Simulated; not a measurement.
# Slab of fcc Ir (110), 5 layers

The slab is cut from the fcc crystal, the stable phase, as relaxed on PAW files (14.22 Å³/atom), with 16 Å of vacuum and a dipole correction:

```xyz
5
Lattice="2.7193 0.0000 0.0000 0.0000 3.8457 0.0000 0.0000 0.0000 21.4387" Properties=species:S:1:pos:R:3 pbc="T T T"
Ir    0.0000    0.0000    8.0000
Ir    1.3597    1.9229    9.3597
Ir    0.0000    0.0000   10.7194
Ir    1.3597    1.9229   12.0790
Ir    0.0000    0.0000   13.4387
```

Computed with an electronic-structure code; functional r²SCAN, scalar-relativistic. Settings: a Γ-centred 15×11×1 k mesh, Fermi–Dirac smearing of 0.1 eV, no spin polarisation. Methods: LAPW: all electrons, basis error target 1 meV/atom; PAW: frozen-core files, cutoff 500 eV.

The bulk energy comes from a cell in the slab's orientation on a 15×11×15 mesh. The surface energy is (E(slab) − N·E(bulk))/2A at zero smearing, the mean of both faces; thin slabs carry quantum-size effects.

Spin–orbit coupling is left out, which matters for the heavy atoms. The PAW files were made under PBE.

As cut, the LAPW slab lies 4.476 eV above 5 atoms of bulk. What surface energy is that?

Over two faces of 10.46 Å² it is 214.0 meV/Å², and times 16.02 J/m² per eV/Å² that gives γ = 3.428 J/m².

```tsv
method	γ as cut (J/m²)	γ relaxed (J/m²)	Φ as cut (eV)	Φ relaxed (eV)
LAPW	3.428	3.125	4.97	4.73
PAW	3.429	3.123	4.97	4.73
```

How do the spacings between the planes relax?

From the bottom face up: d12 -16.1 % of 1.360 Å, d23 +6.0 % of 1.360 Å, d34 +6.0 % of 1.360 Å, d45 -16.1 % of 1.360 Å.

What changes if relativity is switched off, at the same positions?

LAPW then gives: no gap, work function 4.46 eV.

A field of 0.5 V/Å is applied along the normal, atoms held. What follows?

LAPW finds an induced dipole of 0.2385 e·Å a cell (PAW 0.2386), that is 8.25 Å for 4πα over the area, against 5.16 Å between the outer atoms.

A 4f core hole is made on one atom of each kind in every 1×1 cell (PAW hole dataset, neutral cell, valence without spin). What does it cost by layer?

layer 1 61.58 eV, layer 2 62.13 eV, layer 3 62.14 eV. Shifts between layers mean more than the absolute values, and a whole layer of holes screens otherwise than one hole.

Timing: 10 timed runs behind this (inputs of 2 to 5 atoms) needed 6.7 s to 9 min of wall time each (median 1.9 min), on 2 threads of Intel Xeon 6975P-C (Granite Rapids). Launch command: `dft run input.yaml --threads 2 --pin off --max-ram 4096MiB --backend cpu --events-out ev --progress --plain --runs-dir out`. The hosts were shared, so the times are rough. The program was a development build.
